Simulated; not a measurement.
## What a change of settings does to a run on YbSb

The structure comes from a relaxation in the same program, started in the rocksalt type, and has space group Fm-3m. Whether it is a known phase or the ground state wasn't checked.

First run: DFT, r2SCAN, all-electron LAPW, scalar-relativistic.

Command: `dft run input.yaml --threads 1 --pin off --max-ram 2048MiB --backend cpu --events-out ev --progress --plain --runs-dir out` The run took 29 s on 1 thread of Arm Neoverse V1, on a shared host, peak memory 0.48 GiB.

```yaml
crystal:
  lattice:
    - [0.0, 3.1193494323, 3.1193494323]
    - [3.1193494323, 0.0, 3.1193494323]
    - [3.1193494323, 3.1193494323, 0.0]
  atoms:
    - { symbol: Yb, position: [0.0, 0.0, 0.0] }
    - { symbol: Sb, position: [0.5, 0.5, 0.5] }
kpoints:
  mp_grid: { grid: [9, 9, 9] }
  band_path:
    path:
      - [0.0, 0.0, 0.0]
      - [0.5, 0.0, 0.5]
      - [0.625, 0.25, 0.625]
      - [0.375, 0.375, 0.75]
      - [0.0, 0.0, 0.0]
      - [0.5, 0.5, 0.5]
      - [0.5, 0.25, 0.75]
      - [0.5, 0.0, 0.5]
    npoints: 5
scf:
  occupations: { method: fermi_dirac, width: 0.05 }
hamiltonian:
  xc: r2scan
  pseudopotentials: { kind: all_electron, lapw: { basis_error: 0.001 } }
output:
  forces: true
  stress: true
  eigenvalues: true
```

Result: converged; pressure -0.71 GPa; 10 SCF iterations.

Semilocal functionals without a Hubbard term describe localised f shells poorly; where the shell is localised, the real material differs.

Spin–orbit coupling is left out, though it moves levels of the heavy atoms by tenths of an eV or more.

A second run of a changed input logged this at its end:

```
  Σ components = -558972.050254   (vs F -558972.050254, Δ=0.00e0)
  Basis errors (estimates in eV, not in F): energy 4.0e-4 per atom: plane waves 3.4e-4 (2.7e-4 summed), levels above the bands 2.3e-123, relativity 1.7e-6, radial functions 5.4e-5, core shells 1.7e-6; eigenvalues (radial functions only) 1.3e-6; not estimated: angular momenta, meshes, grids; target (lapw.basis_error) 1.0e-3; muffin-tin radii Sb 1.186 Å, Yb 1.310 Å
--- Forces (eV/Å), atoms counted from 1 ---
  atom   1  Yb    -0.00000000     0.00000000    -0.00000000
  atom   2  Sb     0.00000000    -0.00000000    -0.00000000
  max |Σ_I F_I| component: 2.56e-30 eV/Å
--- Stress (GPa, compression-positive) ---
      117.001179       0.000000      -0.000000
        0.000000     117.001179       0.000000
       -0.000000       0.000000     117.001179
  P = ⅓ Tr σ = 117.0012 GPa (1170.012 kbar)
--- Band table (eV; the first three rows and the last of 35) ---
  k-point 0: bands = ["-487.1278", "-487.1278", "-487.1269", "-487.1269", "-487.1269", "-315.5044", "-315.5044", "-315.5044", "-152.0510", "-152.0510", "-152.0251", "-152.0251", "-152.0251", "-120.2603", "-72.1662", "-72.1662", "-72.1662", "-25.5583", "-2.4073", "-2.4073", "-2.2685", "-2.2685", "-2.2685", "2.7338", "2.7338", "2.7338", "13.9673", "25.8828", "25.8828", "25.8828", "26.2136", "26.4992", "26.4992", "26.4992", "28.9608", "28.9608", "28.9608", "31.0289", "31.0289", "31.5371", "31.5371", "31.5371", "34.9289", "39.8826"]
  k-point 1: bands = ["-487.1278", "-487.1278", "-487.1269", "-487.1269", "-487.1269", "-315.5044", "-315.5044", "-315.5044", "-152.0510", "-152.0510", "-152.0251", "-152.0251", "-152.0251", "-120.2603", "-72.1663", "-72.1662", "-72.1662", "-25.5521", "-2.4346", "-2.4346", "-2.2717", "-2.2637", "-2.2637", "2.6067", "2.7773", "2.7773", "14.3656", "25.7228", "25.8413", "25.8413", "26.2034", "26.4700", "26.4700", "26.5005", "27.8884", "28.5774", "28.5774", "29.8480", "29.8480", "31.7293", "33.8293", "33.8293", "35.8964", "40.7810"]
  k-point 2: bands = ["-487.1278", "-487.1278", "-487.1269", "-487.1269", "-487.1269", "-315.5044", "-315.5044", "-315.5044", "-152.0510", "-152.0510", "-152.0251", "-152.0251", "-152.0251", "-120.2603", "-72.1666", "-72.1663", "-72.1663", "-25.5362", "-2.5046", "-2.5046", "-2.2815", "-2.2486", "-2.2486", "2.3104", "2.8862", "2.8862", "15.4524", "24.7052", "25.6464", "25.6464", "26.1861", "26.4119", "26.4119", "26.5038", "26.7775", "27.2705", "27.2705", "30.4478", "30.4478", "31.7534", "36.6973", "36.6973", "38.2248", "40.4242"]
  k-point 34: bands = ["-487.1278", "-487.1278", "-487.1269", "-487.1269", "-487.1269", "-315.5044", "-315.5044", "-315.5044", "-152.0510", "-152.0510", "-152.0251", "-152.0251", "-152.0251", "-120.2603", "-72.1669", "-72.1668", "-72.1666", "-25.4980", "-2.5443", "-2.3666", "-2.2660", "-2.2412", "-2.1848", "2.1719", "2.2737", "2.6937", "17.7855", "23.4962", "24.4065", "24.7674", "26.2559", "26.2843", "26.3507", "26.3512", "26.4112", "26.4869", "26.7718", "31.6757", "32.4591", "34.4388", "35.2192", "37.7744", "40.9298", "42.3235"]
```

**Question.** What was wrong with the input?

**Answer.** A lattice far too small, by this change (others could give a like log):
```diff
@@ -1,7 +1,7 @@
 crystal:
   lattice:
-    - [0.0, 3.1193494323, 3.1193494323]
-    - [3.1193494323, 0.0, 3.1193494323]
-    - [3.1193494323, 3.1193494323, 0.0]
+    - [0.0, 2.49547955, 2.49547955]
+    - [2.49547955, 0.0, 2.49547955]
+    - [2.49547955, 2.49547955, 0.0]
   atoms:
     - { symbol: Yb, position: [0.0, 0.0, 0.0] }
@@ -22,4 +22,5 @@
 scf:
   occupations: { method: fermi_dirac, width: 0.05 }
+  max_iter: 100
 hamiltonian:
   xc: r2scan
```
